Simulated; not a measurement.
**Na$_{4}$ICl$_{3}$ (Cmmm) at 2 levels of theory**

One geometry, relaxed with PBE; plane waves with PAW potentials, scalar-relativistic. No spin polarisation. Gaps are the least over mesh and band path; pressure is positive in compression.

```
Na I Cl
1.0
     4.19614   -5.92211    0.00000
     4.19614    5.92211    0.00000
     0.00000    0.00000    4.19925
Na I Cl
4 1 3
Direct
  0.24005 0.75995 0.00000
  0.75995 0.24005 0.00000
  0.77070 0.77070 0.50000
  0.22930 0.22930 0.50000
  0.50000 0.50000 0.00000
  0.50000 0.00000 0.50000
  0.00000 0.50000 0.50000
  0.00000 0.00000 0.00000
```

| level | cutoff (eV) | k mesh | gap (eV) | pressure (GPa) |
| --- | --- | --- | --- | --- |
| PBE | 420 | 4×4×6 | 3.50 | 0.0 |

What comes out on the same cell with r2SCAN?

```csv
level,cutoff (eV),k mesh,gap (eV),pressure (GPa)
r2SCAN,500,4×4×6,4.18,-0.9
```

Spin-orbit coupling matters for the bands of heavy elements and is left out.

The structure comes from a generated guess; another structure or a mixture of phases may lie lower.

Wall time of the runs with 8 atoms in the input, where recorded: PBE cell relaxation (2 runs), 41 s to 2.4 min each; PBE single point, 5.8 min; r2SCAN single point, 9.1 min. They ran on one thread of AMD EPYC (Zen 3). This isn't a like-for-like benchmark. The hosts were shared, and the program was a development build.
